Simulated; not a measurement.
**Two states of MnSi$_{2}$Ir$_{2}$**

```
Ir Si Mn
1.0
    -0.02171    3.36890   -0.01682
     3.37130   -0.02171   -0.01487
     1.70647    1.70942   -7.18951
Ir Si Mn
2 2 1
Direct
  0.34718 0.45208 0.27651
  0.64840 0.70854 0.73913
  0.77043 0.23729 0.45731
  0.22131 0.70340 0.53197
  0.99874 0.03099 0.98153
```

Single point with PBE, with U_eff = 2.19 eV on Mn d (all-electron-ortho-atomic projectors). Cutoff 420 eV, PAW datasets, 6×6×3 (shifted by 0.5, 0, 0 steps) k mesh, cold filling (width 0.1664 eV).

State A: no moments (no spin polarisation). State B: Mn5 up (collinear spin).

Problem. Compare the two self-consistent states.

Solution. State B is lower by 727.0 meV an atom at zero smearing; in free energy at this smearing B lies -726.3 meV an atom from A.

```json
{"state": "A", "free energy (meV/atom)": "726.3", "largest moment in a small sphere (μB)": "0.00", "net moment (μB/cell)": "0.00", "gap on mesh (eV)": "metal", "pressure (GPa)": "6.1", "largest force (eV/Å)": "4.30"}
{"state": "B", "free energy (meV/atom)": "0.0", "largest moment in a small sphere (μB)": "4.43", "net moment (μB/cell)": "4.55", "gap on mesh (eV)": "metal", "pressure (GPa)": "10.9", "largest force (eV/Å)": "3.90"}
```

Origin: a cell with some sites substituted, so it need not be a known compound. Caveats: the k mesh is coarse if the cell is a metal; atoms or cell far from equilibrium; wide smearing.

Run times: of two timed runs behind this (inputs of 5 atoms), the shorter took 28 s of wall time and the longer 54 s, on one thread (processor not recorded). The program was a development build.
